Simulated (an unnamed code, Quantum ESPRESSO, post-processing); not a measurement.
# Charging 1T-GeCl2, 1 layer, part 3 of 5

Aim: potential against charge for 1T-GeCl2, 1 layer facing a metal electrode, and the capacitance that follows.

Quantum ESPRESSO 7.5; plane-wave DFT, PBE, GBRV ultrasoft pseudopotentials; geometry by the unnamed code with PAW datasets.

So far. Step 3 (Ground state: charge -0.024 e): Gauss's law asks for a slope of 180.95 q/A = -0.323 eV/Å in the gap; the run gives -0.322. Step 4 (SCF with pw.x: charge -0.012 e): The electrode's potential over the Fermi level goes from 2.995 to 3.726 eV, the far face's from 4.347 to 4.405 eV.

## 5. SCF with pw.x

File q2.in:

```
&control
  prefix = 'q2'
  outdir = './out'
  pseudo_dir = './pseudo'
  calculation = 'scf'
  tprnfor = .true.
/
&system
  ibrav = 0
  nat = 3
  ntyp = 2
  ecutwfc = 40
  ecutrho = 200
  occupations = 'smearing'
  smearing = 'fd'
  degauss = 0.004
  assume_isolated = 'esm'
  esm_bc = 'bc3'
  tot_charge = 0.0
/
&electrons
  conv_thr = 1e-08
  mixing_beta = 0.4
  electron_maxstep = 120
  mixing_mode = 'local-TF'
  startingpot = 'file'
/
ATOMIC_SPECIES
  Cl  35.4500  cl_pbe_v1.4.uspp.F.UPF
  Ge  72.6300  ge_pbe_v1.4.uspp.F.UPF
CELL_PARAMETERS angstrom
  3.93863104094506 -0.00000000000000 0.00000000000000
  -1.96931552047253 3.41095453759237 -0.00000000000000
  0.00000000000000 -0.00000000000000 18.58830051540000
ATOMIC_POSITIONS crystal
  Cl  0.666666666667 0.333333333333 0.082277051391
  Ge  0.000000000000 0.000000000000 0.161392060352
  Cl  0.333333333333 0.666666666667 0.240506626172
K_POINTS automatic
  36 36 1 0 0 0
```

Launch:

```sh
cp -r out/q1.save out/q2.save
OMP_NUM_THREADS=1 mpirun -n 4 pw.x -nk 4 -in q2.in > q2.out
```

The program printed:

```text
[banner, memory and clock lines left out]
Program PWSCF v.7.5 starts
[...]
Message from routine setup:
[...]
number of electrons       =        28.00
     number of Kohn-Sham states=           18
     kinetic-energy cutoff     =      40.0000  Ry
     charge density cutoff     =     200.0000  Ry
[...]
number of k points=   127  Fermi-Dirac smearing, width (Ry)=  0.0040
[...]
Dense  grid:    80499 G-vectors     FFT dimensions: (  36,  36, 160)
[...]
The initial density is read from file :
[...]
negative rho (up, down):  2.842E-02 0.000E+00
     Starting wfcs are   17 randomized atomic wfcs +    1 random wfcs
[...]
negative rho (up, down):  2.849E-02 0.000E+00
[...]
estimated scf accuracy    <       0.00192321 Ry
[...]
negative rho (up, down):  2.870E-02 0.000E+00
[...]
estimated scf accuracy    <       0.00112747 Ry
[...]
negative rho (up, down):  2.860E-02 0.000E+00
[...]
estimated scf accuracy    <       0.00010346 Ry
[...]
negative rho (up, down):  2.855E-02 0.000E+00
[...]
estimated scf accuracy    <       0.00005821 Ry
[...]
negative rho (up, down):  2.832E-02 0.000E+00
[...]
estimated scf accuracy    <       0.00003342 Ry
[...]
negative rho (up, down):  2.836E-02 0.000E+00
[...]
estimated scf accuracy    <       0.00001260 Ry
[...]
negative rho (up, down):  2.839E-02 0.000E+00
[...]
estimated scf accuracy    <       0.00000476 Ry
[...]
negative rho (up, down):  2.839E-02 0.000E+00
[...]
estimated scf accuracy    <       0.00000121 Ry
[...]
negative rho (up, down):  2.839E-02 0.000E+00
[...]
estimated scf accuracy    <       0.00000026 Ry
[...]
negative rho (up, down):  2.841E-02 0.000E+00
[...]
estimated scf accuracy    <       0.00000014 Ry
[...]
negative rho (up, down):  2.843E-02 0.000E+00
[...]
estimated scf accuracy    <       0.00000022 Ry
[...]
negative rho (up, down):  2.843E-02 0.000E+00
[...]
estimated scf accuracy    <       0.00000008 Ry
[...]
negative rho (up, down):  2.843E-02 0.000E+00
[...]
the Fermi energy is    -5.5581 ev
!    total energy              =    -280.40254103 Ry
     estimated scf accuracy    <          8.4E-09 Ry
     smearing contrib. (-TS)   =      -0.00000000 Ry
     internal energy E=F+TS    =    -280.40254103 Ry
[...]
one-electron contribution =   -4525.73975248 Ry
     hartree contribution      =    2269.65593502 Ry
     xc contribution           =     -76.98944802 Ry
     ewald contribution        =    2052.67072446 Ry
     convergence has been achieved in  13 iterations
     negative rho (up, down):  2.843E-02 0.000E+00
[...]
Total force =     0.000044     Total SCF correction =     0.000232
[...]
```

Numbers from this step:

| Property | Result |
| --- | --- |
| Fermi energy | -5.558 eV |
| vacuum line at the lower end of the cell, over the Fermi level | 5.559 eV |
| slope of the potential above | 1.61e-4 eV/Å |
| vacuum line at the upper end of the cell, over the Fermi level | 5.558 eV |

The run needed 13 iterations to bring the estimated error under 1e-08 Ry.

The electrode's potential over the Fermi level goes from 3.726 to 5.558 eV, the far face's from 4.405 to 5.559 eV. The neutral sheet has a gap, in which the smearing places the Fermi level.

## 6. Ground state: charge 0.012 e

q3.in, as its differences from the input of step 5:

```diff
@@ -1,3 +1,3 @@
 &control
-  prefix = 'q2'
+  prefix = 'q3'
   outdir = './out'
@@ -18,3 +18,3 @@
   esm_bc = 'bc3'
-  tot_charge = 0.0
+  tot_charge = 0.012
 /
```

Launch:

```sh
cp -r out/q2.save out/q3.save
OMP_NUM_THREADS=1 mpirun -n 4 pw.x -nk 4 -in q3.in > q3.out
```

The program printed:

```text
[banner, memory and clock lines left out]
Program PWSCF v.7.5 starts
[...]
Message from routine setup:
[...]
number of electrons       =        27.99
     number of Kohn-Sham states=           18
     kinetic-energy cutoff     =      40.0000  Ry
     charge density cutoff     =     200.0000  Ry
[...]
number of k points=   127  Fermi-Dirac smearing, width (Ry)=  0.0040
[...]
Dense  grid:    80499 G-vectors     FFT dimensions: (  36,  36, 160)
[...]
The initial density is read from file :
[...]
negative rho (up, down):  2.842E-02 0.000E+00
     Starting wfcs are   17 randomized atomic wfcs +    1 random wfcs
[...]
negative rho (up, down):  2.847E-02 0.000E+00
[...]
estimated scf accuracy    <       0.00198778 Ry
[...]
negative rho (up, down):  2.866E-02 0.000E+00
[...]
estimated scf accuracy    <       0.00115352 Ry
[...]
negative rho (up, down):  2.863E-02 0.000E+00
[...]
estimated scf accuracy    <       0.00010342 Ry
[...]
negative rho (up, down):  2.858E-02 0.000E+00
[...]
estimated scf accuracy    <       0.00005819 Ry
[...]
negative rho (up, down):  2.834E-02 0.000E+00
[...]
estimated scf accuracy    <       0.00003210 Ry
[...]
negative rho (up, down):  2.838E-02 0.000E+00
[...]
estimated scf accuracy    <       0.00001189 Ry
[...]
negative rho (up, down):  2.840E-02 0.000E+00
[...]
estimated scf accuracy    <       0.00000545 Ry
[...]
negative rho (up, down):  2.840E-02 0.000E+00
[...]
estimated scf accuracy    <       0.00000205 Ry
[...]
negative rho (up, down):  2.841E-02 0.000E+00
[...]
estimated scf accuracy    <       0.00000056 Ry
[...]
negative rho (up, down):  2.844E-02 0.000E+00
[...]
estimated scf accuracy    <       0.00000058 Ry
[...]
negative rho (up, down):  2.844E-02 0.000E+00
[...]
estimated scf accuracy    <       0.00000012 Ry
[...]
negative rho (up, down):  2.843E-02 0.000E+00
[...]
estimated scf accuracy    <       0.00000005 Ry
[...]
negative rho (up, down):  2.843E-02 0.000E+00
[...]
estimated scf accuracy    <       0.00000003 Ry
[...]
negative rho (up, down):  2.844E-02 0.000E+00
[...]
estimated scf accuracy    <       0.00000002 Ry
[...]
negative rho (up, down):  2.844E-02 0.000E+00
[...]
the Fermi energy is    -7.5469 ev
!    total energy              =    -280.39622216 Ry
     estimated scf accuracy    <          2.7E-09 Ry
     smearing contrib. (-TS)   =      -0.00024921 Ry
     internal energy E=F+TS    =    -280.39597295 Ry
[...]
one-electron contribution =   -4524.36373682 Ry
     hartree contribution      =    2268.27821869 Ry
     xc contribution           =     -76.98117928 Ry
     ewald contribution        =    2052.67072446 Ry
     convergence has been achieved in  15 iterations
     negative rho (up, down):  2.844E-02 0.000E+00
[...]
Total force =     0.002011     Total SCF correction =     0.000175
[...]
```

Read from the output:

| Item | Value |
| --- | --- |
| Fermi energy | -7.547 eV |
| vacuum line at the lower end of the cell, over the Fermi level | 6.868 eV |
| slope of the potential above | 0.1613 eV/Å |
| vacuum line at the upper end of the cell, over the Fermi level | 7.547 eV |

The electrode's potential over the Fermi level goes from 5.558 to 7.547 eV, the far face's from 5.559 to 6.868 eV. The neutral sheet has a gap, in which the smearing places the Fermi level.

## 7. SCF with pw.x: charge 0.024 e

q4.in, as its differences from the input of step 6:

```diff
@@ -1,3 +1,3 @@
 &control
-  prefix = 'q3'
+  prefix = 'q4'
   outdir = './out'
@@ -18,3 +18,3 @@
   esm_bc = 'bc3'
-  tot_charge = 0.012
+  tot_charge = 0.024
 /
```

Launch:

```sh
cp -r out/q3.save out/q4.save
OMP_NUM_THREADS=1 mpirun -n 4 pw.x -nk 4 -in q4.in > q4.out
```

The program printed:

```text
[banner, memory and clock lines left out]
Program PWSCF v.7.5 starts
[...]
Message from routine setup:
[...]
number of electrons       =        27.98
     number of Kohn-Sham states=           18
     kinetic-energy cutoff     =      40.0000  Ry
     charge density cutoff     =     200.0000  Ry
[...]
number of k points=   127  Fermi-Dirac smearing, width (Ry)=  0.0040
[...]
Dense  grid:    80499 G-vectors     FFT dimensions: (  36,  36, 160)
[...]
The initial density is read from file :
[...]
negative rho (up, down):  2.843E-02 0.000E+00
     Starting wfcs are   17 randomized atomic wfcs +    1 random wfcs
[...]
negative rho (up, down):  2.848E-02 0.000E+00
[...]
estimated scf accuracy    <       0.00200098 Ry
[...]
negative rho (up, down):  2.868E-02 0.000E+00
[...]
estimated scf accuracy    <       0.00115247 Ry
[...]
negative rho (up, down):  2.863E-02 0.000E+00
[...]
estimated scf accuracy    <       0.00010260 Ry
[...]
negative rho (up, down):  2.858E-02 0.000E+00
[...]
estimated scf accuracy    <       0.00005475 Ry
[...]
negative rho (up, down):  2.836E-02 0.000E+00
[...]
estimated scf accuracy    <       0.00003085 Ry
[...]
negative rho (up, down):  2.839E-02 0.000E+00
[...]
estimated scf accuracy    <       0.00000959 Ry
[...]
negative rho (up, down):  2.840E-02 0.000E+00
[...]
estimated scf accuracy    <       0.00000472 Ry
[...]
negative rho (up, down):  2.840E-02 0.000E+00
[...]
estimated scf accuracy    <       0.00000350 Ry
[...]
negative rho (up, down):  2.843E-02 0.000E+00
[...]
estimated scf accuracy    <       0.00000063 Ry
[...]
negative rho (up, down):  2.846E-02 0.000E+00
[...]
estimated scf accuracy    <       0.00000087 Ry
[...]
negative rho (up, down):  2.845E-02 0.000E+00
[...]
estimated scf accuracy    <       0.00000021 Ry
[...]
negative rho (up, down):  2.844E-02 0.000E+00
[...]
estimated scf accuracy    <       0.00000029 Ry
[...]
negative rho (up, down):  2.844E-02 0.000E+00
[...]
estimated scf accuracy    <       0.00000018 Ry
[...]
negative rho (up, down):  2.844E-02 0.000E+00
[...]
estimated scf accuracy    <       0.00000005 Ry
[...]
negative rho (up, down):  2.845E-02 0.000E+00
[...]
the Fermi energy is    -8.2528 ev
!    total energy              =    -280.38924911 Ry
     estimated scf accuracy    <          4.9E-09 Ry
     smearing contrib. (-TS)   =      -0.00043252 Ry
     internal energy E=F+TS    =    -280.38881659 Ry
[...]
one-electron contribution =   -4522.98211760 Ry
     hartree contribution      =    2266.89540654 Ry
     xc contribution           =     -76.97282998 Ry
     ewald contribution        =    2052.67072446 Ry
     convergence has been achieved in  15 iterations
     negative rho (up, down):  2.845E-02 0.000E+00
[...]
Total force =     0.004045     Total SCF correction =     0.000300
[...]
```

Read from the output:

| Item | Value |
| --- | --- |
| Fermi energy | -8.253 eV |
| vacuum line at the lower end of the cell, over the Fermi level | 6.892 eV |
| slope of the potential above | 0.3223 eV/Å |
| vacuum line at the upper end of the cell, over the Fermi level | 8.252 eV |

The electrode's potential over the Fermi level goes from 7.547 to 8.252 eV, the far face's from 6.868 to 6.892 eV.

## 8. Ground state: charge 0.048 e

q5.in, as its differences from the input of step 7:

```diff
@@ -1,3 +1,3 @@
 &control
-  prefix = 'q4'
+  prefix = 'q5'
   outdir = './out'
@@ -18,3 +18,3 @@
   esm_bc = 'bc3'
-  tot_charge = 0.024
+  tot_charge = 0.048
 /
```

Launch:

```sh
cp -r out/q4.save out/q5.save
OMP_NUM_THREADS=1 mpirun -n 4 pw.x -nk 4 -in q5.in > q5.out
```

The program printed:

```text
[banner, memory and clock lines left out]
Program PWSCF v.7.5 starts
[...]
Message from routine setup:
[...]
number of electrons       =        27.95
     number of Kohn-Sham states=           18
     kinetic-energy cutoff     =      40.0000  Ry
     charge density cutoff     =     200.0000  Ry
[...]
number of k points=   127  Fermi-Dirac smearing, width (Ry)=  0.0040
[...]
Dense  grid:    80499 G-vectors     FFT dimensions: (  36,  36, 160)
[...]
The initial density is read from file :
[...]
negative rho (up, down):  2.843E-02 0.000E+00
     Starting wfcs are   17 randomized atomic wfcs +    1 random wfcs
[...]
negative rho (up, down):  2.849E-02 0.000E+00
[...]
estimated scf accuracy    <       0.00845970 Ry
[...]
negative rho (up, down):  2.878E-02 0.000E+00
[...]
estimated scf accuracy    <       0.00471960 Ry
[...]
negative rho (up, down):  2.881E-02 0.000E+00
[...]
estimated scf accuracy    <       0.00042255 Ry
[...]
negative rho (up, down):  2.872E-02 0.000E+00
[...]
estimated scf accuracy    <       0.00027855 Ry
[...]
negative rho (up, down):  2.842E-02 0.000E+00
[...]
estimated scf accuracy    <       0.00013060 Ry
[...]
negative rho (up, down):  2.846E-02 0.000E+00
[...]
estimated scf accuracy    <       0.00009818 Ry
[...]
negative rho (up, down):  2.847E-02 0.000E+00
[...]
estimated scf accuracy    <       0.00005605 Ry
[...]
negative rho (up, down):  2.846E-02 0.000E+00
[...]
estimated scf accuracy    <       0.00002274 Ry
[...]
negative rho (up, down):  2.845E-02 0.000E+00
[...]
estimated scf accuracy    <       0.00000255 Ry
[...]
negative rho (up, down):  2.846E-02 0.000E+00
[...]
estimated scf accuracy    <       0.00000172 Ry
[...]
negative rho (up, down):  2.844E-02 0.000E+00
[...]
estimated scf accuracy    <       0.00000668 Ry
[...]
negative rho (up, down):  2.845E-02 0.000E+00
[...]
estimated scf accuracy    <       0.00000026 Ry
[...]
negative rho (up, down):  2.847E-02 0.000E+00
[...]
estimated scf accuracy    <       0.00000012 Ry
[...]
negative rho (up, down):  2.846E-02 0.000E+00
[...]
estimated scf accuracy    <       0.00000010 Ry
[...]
negative rho (up, down):  2.846E-02 0.000E+00
[...]
estimated scf accuracy    <       0.00000003 Ry
[...]
negative rho (up, down):  2.847E-02 0.000E+00
[...]
estimated scf accuracy    <       0.00000003 Ry
[...]
negative rho (up, down):  2.847E-02 0.000E+00
[...]
the Fermi energy is    -9.6325 ev
!    total energy              =    -280.37346654 Ry
     estimated scf accuracy    <          2.9E-09 Ry
     smearing contrib. (-TS)   =      -0.00073475 Ry
     internal energy E=F+TS    =    -280.37273178 Ry
[...]
one-electron contribution =   -4520.20859778 Ry
     hartree contribution      =    2264.12108615 Ry
     xc contribution           =     -76.95594461 Ry
     ewald contribution        =    2052.67072446 Ry
     convergence has been achieved in  17 iterations
     negative rho (up, down):  2.847E-02 0.000E+00
[...]
Total force =     0.007619     Total SCF correction =     0.000154
[...]
```

Read from the output:

* Fermi energy: -9.633 eV
* vacuum line at the lower end of the cell, over the Fermi level: 6.903 eV
* slope of the potential above: 0.6445 eV/Å
* vacuum line at the upper end of the cell, over the Fermi level: 9.631 eV

The electrode's potential over the Fermi level goes from 8.252 to 9.631 eV, the far face's from 6.892 to 6.903 eV.

Gauss's law asks for a slope of 180.95 q/A = 0.647 eV/Å in the gap; the run gives 0.645.

Each curve counts from the Fermi level of its own run.

The potential energy (potential at -0.024 e) oscillates, so the rows of the table below give means over windows of 1 Å about each position, cut where the curve ends. Its maxima inside the range that stand out by 2 % of the span (Å: eV): 2.2: -3.79, 3.8: -3.86, 6.3: 3.88. Its minima: 1.5: -10.1, 3.0: -7.19, 4.4: -10.2.

The runs together. The potential energy by z; means over each step:

```csv
z (Å),potential at -0.024 e (eV),potential at -0.012 e (eV),potential at 0 e (eV),potential at 0.012 e (eV),potential at 0.024 e (eV),potential at 0.048 e (eV)
-9,4.35,4.40,5.56,6.87,6.89,6.90
-8,4.35,4.40,5.56,6.87,6.89,6.90
-7,4.35,4.40,5.56,6.87,6.89,6.90
-6,4.35,4.40,5.56,6.87,6.89,6.90
-5,4.35,4.40,5.56,6.87,6.89,6.90
-4,4.35,4.40,5.56,6.87,6.89,6.90
-3,4.35,4.40,5.56,6.87,6.89,6.90
-2,4.35,4.40,5.56,6.87,6.89,6.90
-1,4.34,4.39,5.55,6.86,6.88,6.89
0,4.03,4.09,5.24,6.55,6.57,6.58
1,-2.37,-2.31,-1.16,0.147,0.171,0.180
2,-6.39,-6.34,-5.19,-3.87,-3.85,-3.83
3,-6.58,-6.51,-5.35,-4.03,-3.99,-3.96
4,-6.41,-6.34,-5.17,-3.84,-3.79,-3.74
5,-2.48,-2.38,-1.17,0.194,0.273,0.393
6,3.72,3.93,5.24,6.71,6.89,7.22
7,3.72,4.08,5.55,7.17,7.50,8.14
8,3.41,3.93,5.56,7.34,7.83,8.80
9,3.14,3.80,5.56,7.47,8.11,9.34
```

## 9. Potential against charge, and the capacitance

Table of electrode's potential less the Fermi level by charge of the slab:

```csv
charge of the slab (1e13 e/cm²),electrode's potential less the Fermi level (eV)
-1.79,3.00
-0.89,3.73
0.00,5.56
0.89,7.55
1.79,8.25
3.57,9.63
```

Slopes between neighbouring charges; a slope that includes zero charge spans the gap. Table of differential capacitance by charge of the slab:

```csv
charge of the slab (1e13 e/cm²),differential capacitance (μF/cm²)
-1.34,1.96
-0.45,0.781
0.45,0.720
1.34,2.03
2.68,2.08
```

(Part 3 of 5 ends here.)

[Logs are printed without paths, hosts, clocks, repeated set-up lines and the standing remarks that a program may print on its own settings, such as how far it seeks lower states.]

[Hosts, paths, dates, database ids (printed as entryN), source tags and the programs' standing remarks are cut or masked in the printed files.]

[Maps of the electrostatic potential energy from the unnamed code leave out the sawtooth potential of an applied field or a dipole correction, so their vacuum need not be flat; planar profiles and work functions include it.]
